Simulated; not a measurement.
# Z2 indices of KLuS₂, calculated with an electronic-structure code

Space group R-3m (No. 166), 4 atoms in the cell of the first input below: a = 7.565 Å, b = 7.565 Å, c = 7.565 Å, α = 30.44°, β = 30.44°, γ = 30.44°.

The volume is a measured one, shape and positions are a prototype's, taken without relaxation (pressure -1.6 GPa with this functional, without spin–orbit coupling). Functional: PBEsol.

Input:

```yaml
crystal:
  lattice:
    - [1.9856527029, 1.1464171225, 7.208677032]
    - [-1.9856527029, 1.1464171225, 7.208677032]
    - [0.0, -2.292834245, 7.208677032]
  atoms:
    - { symbol: K, position: [0.5, 0.5, 0.5] }
    - { symbol: Lu, position: [0.0, 0.0, 0.0] }
    - { symbol: S, position: [0.2667, 0.2667, 0.2667] }
    - { symbol: S, position: [0.7333, 0.7333, 0.7333] }
basis:
  ecutwfc: 420
  ecutrho_ratio: 4
kpoints:
  mp_grid: { grid: [6, 6, 6] }
hamiltonian:
  xc: pbesol
scf:
  occupations: { method: gaussian, width: 0.05 }
output:
  forces: true
  stress: true
  eigenvalues: true
  populations: true
  hubbard: { sites: [{ species: Lu, l: f }] }
  topological_invariants: true
magnetization:
  noncollinear: true
  spin_orbit: true
```

```bash
dft run input.yaml --threads 8 --pin off --max-ram 15360MiB --backend cpu --events-out ev --progress --plain --runs-dir out
```

Time: 80 s on 8 threads of Arm Neoverse V1 (shared host), peak memory 1.3 GiB.

Without spin–orbit coupling the gap on a 10×10×10 mesh is 2.22 eV. With it, in a separate run (self-consistent on 8×8×8, bands on 12×12×12), a gap of 2.16 eV parts the filled from the empty bands (a gap on a mesh is an upper bound, as the edges may lie between its points, so gaps on unlike meshes don't measure the coupling's effect alone). The indices are those of the lowest 46 bands, and their direct separation from the next band is open.

Odd-parity bands among them at the eight time-reversal-invariant momenta (inversion centre at 0.000 0.000 0.000):

```json
{"k": "0.0 0.0 0.0", "odd bands": "34"}
{"k": "0.0 0.0 0.5", "odd bands": "30"}
{"k": "0.0 0.5 0.0", "odd bands": "30"}
{"k": "0.0 0.5 0.5", "odd bands": "34"}
{"k": "0.5 0.0 0.0", "odd bands": "30"}
{"k": "0.5 0.0 0.5", "odd bands": "34"}
{"k": "0.5 0.5 0.0", "odd bands": "34"}
{"k": "0.5 0.5 0.5", "odd bands": "30"}
```

Task: What are the Z2 indices by the rule of Fu and Kane?

Result: Each Kramers pair counts once, so δ = (−1)^(odd bands / 2): −, −, −, −, −, −, −, −. The product of all eight gives ν0, the products over the planes k_i = 1/2 the weak indices: (0;000). The Wilson-loop planes give (0;000).

Task: The cell is scaled in volume by 0.96 and 1.05 with the atoms carried along. Do the indices change?

Result: No.

| volume ratio | pressure with spin–orbit coupling (GPa) | smallest direct separation sampled (eV) | at k | separation | Z2 |
| --- | --- | --- | --- | --- | --- |
| 0.96 | 0.7 | 2.927 | 0.00 -0.50 -0.50 | open | (0;000) |
| 1.00 | -1.7 | 2.996 | 0.00 -0.50 -0.50 | open | (0;000) |
| 1.05 | -4.0 | 3.060 | 0.00 -0.50 -0.50 | open | (0;000) |

Caveats: Kohn–Sham gaps are too small; Z2 indices don't see topology that rests on crystal symmetry, and an even number of inversions cancels; atoms feel forces of up to 0.10 eV/Å at volume ratio 0.96; atoms feel forces of up to 0.12 eV/Å at volume ratio 1.00; atoms feel forces of up to 0.36 eV/Å at volume ratio 1.05.

KLuS₂ comes out as an ordinary insulator in the Z2 sense, and the parity counts are those of closed ionic shells. Filled S 3s and 3p states form even and odd combinations in equal number, while the Lu 4f and 5p shells, centred on the inversion point, stay odd throughout. Only the K semicore states, half a cell away, exchange parity between momenta, which accounts for the alternation of 34 and 30 without altering any δ. The order of levels within the filled manifold, including the placement of Lu 4f, therefore has no bearing on the indices.

An inversion would require empty states, mainly Lu 5d, to cross the S 3p valence bands, and the large charge-transfer gap prevents this despite the heavy cation. The direct separation widens steadily on expansion, probably because weaker overlap narrows the bands. Since it lies well above the 2.16 eV gap, the fundamental gap appears to be indirect. The trivial indices rule out surface states protected by the strong or weak Z2 invariants, but not ordinary ones from dangling bonds.
